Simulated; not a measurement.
An input:

```yaml
crystal:
  lattice:
    - [2.6918772479, 0.0, 0.0]
    - [0.0, 2.6918772479, 0.0]
    - [0.0, 0.0, 2.6918772479]
  atoms:
    - { symbol: As, position: [0.0, 0.0, 0.0] }
hamiltonian:
  xc: pbesol
  pseudopotentials:
    kind: paw
    paw:
      As: "pseudopotentials/As.paw"
basis:
  ecutwfc: 420
  fft_grid_basis: typed
kpoints:
  mp_grid: { grid: [19, 19, 19], shift: [0, 0, 0] }
magnetization:
  spin_polarized: false
scf:
  occupations: { method: fermi_dirac, width: 0.1 }
```

Terminal output

```
Warning: the record states the generating functional pbe (its physics header spells it `PBE`), which answers neither for hamiltonian.xc's functional nor for the pbesol family's — results may be inconsistent (PPs are generated against a specific XC)
Engine: dft, aarch64-unknown-linux-gnu
Pseudopotentials: kind: paw
Pseudopotential: As, paw, valence charge 15, recommended cutoff 420 eV (normal) 
Functional definition: PBEsol
  exchange = pbesol_x
  correlation = pbesol_c
Crystal: 1 atoms, lattice volume = 19.506 Å³
Basis set: ecut = 420 eV, 389 PW (Γ)
Bands: 12, of which v1, the nominal top of the filled ones, is band 8 counted from 1 (7 counted from 0)
Symmetry: 48 space group operations
Space group: Pm-3m (ITA 221), of the structure as read, at distance tolerance 2.7e-5 Å
k-points: 220 of 6859
Non-local potential: As, projectors of the file, l = 0: 2, l = 1: 2, l = 2: 3, l = 3: 1
PAW form: soft (Blöchl's): semilocal exchange-correlation on the pseudo side does not see the compensation charge
PAW frozen core: As, regenerated for the run's functional, and the local potential with it (the file was generated under x = pbe(κ = 0.804, μ = 0.2195149727645171), c = pbe(β = 0.06672455060314922))
PAW one-centre angular grid: As, 590 points (default); XC on 64 Gauss nodes
Initial density: superposition of atomic densities (neutral atoms: chi_scale 0, normalization atom), corrected by the library's trained network
Initial wavefunctions: pseudopotential atomic-orbital guess
Functional: x = pbesol(κ = 0.804, μ = 0.12345679012345678), c = pbesol(β = 0.046)
SCF iter   1: F=—  HF=-4812.951968 eV  |F-HF|=—  |Δ(HF+E_count)|=         —  Δρ=1.11e-3  dr2=7.94e-5  ethr=1.77e-3  ⟨swp⟩=5.1  Hψ=15863  notcnv=0
SCF iter   2: F=—  HF=-4812.951665 eV  |F-HF|=—  |Δ(HF+E_count)|=   3.03e-4  Δρ=6.22e-4  dr2=3.08e-5  ethr=5.30e-7  ⟨swp⟩=2.0  Hψ=6052  notcnv=0  defer=1
SCF iter   3: F=—  HF=-4812.951694 eV  |F-HF|=—  |Δ(HF+E_count)|=   2.88e-5  Δρ=2.37e-4  dr2=5.16e-6  ethr=2.06e-7  ⟨swp⟩=2.0  Hψ=4015  notcnv=0  defer=1
SCF iter   4: F=—  HF=-4812.951700 eV  |F-HF|=—  |Δ(HF+E_count)|=   6.11e-6  Δρ=3.49e-5  dr2=2.90e-7  ethr=3.44e-8  ⟨swp⟩=2.3  Hψ=4111  notcnv=0  defer=1
iter 5 did not close the SCF: its close was put off for the readings that it lacked (scf_convergence_deferred on its scf_iter line)
SCF iter   5: F=-4812.951700 eV  HF=-4812.951700 eV  |F-HF|=1.04e-7  |Δ(HF+E_count)|=   3.26e-7  Δρ=1.38e-5  dr2=4.50e-8  ethr=1.93e-9  ⟨swp⟩=2.0  Hψ=4207  notcnv=0  defer=1
SCF iter   6: F=-4812.951700 eV  HF=-4812.951700 eV  |F-HF|=2.82e-11  |Δ(HF+E_count)|=   5.21e-8  Δρ=7.81e-7  dr2=1.01e-10  ethr=3.00e-10  ⟨swp⟩=1.0  Hψ=7758  notcnv=0
SCF 1 converged in 6 iterations: F = -4812.951700 eV  dr2 = 1.01e-10
SCF converged after 6 iterations
Free energy (F): -4812.951700 eV
Harris-Foulkes:  -4812.951700 eV  (|F-HF|=2.82e-11)
Internal energy: -4812.937540 eV  (E = F + TS)
E sigma→0 (E₀):  -4812.944620 eV
Entropy (-TS):   -0.014159 eV (-14.159 meV/atom)
Fermi energy:    11.828460 eV
--- Per-component energies (eV) ---
  E_band       = -213.822509
  E_kinetic    = 102.965183
  E_local      = -1538.473021  (includes V_loc(G=0)·N_el)
  E_nonlocal   = -668.283583
  E_hartree    = 868.925765
  E_xc         = -78.978075
  E_vxc        = -79.591244  (∫ρ·V_xc dr)
  E_paw        = -1792.586860  (= ΣΔE_a)
  E_vpaw       = 231.708154  (= ΣTr[D̂ρ^β])
  E_aug_tail   = 0.000006  (compensation charges beyond the density's cutoff)
  E_ewald      = -1707.473384
  E_core_change = 0.966429  (= ΣΔE_core)
  E_smearing   = -0.014159  (= −TS)
  E_closure    = 0.000000  (closes the sum)
  Σ components = -4812.951700   (vs F -4812.951700, Δ=0.00e0)
```

The run behind this needed 1.4 s of wall time on 2 threads (processor not recorded). The program was a development build.
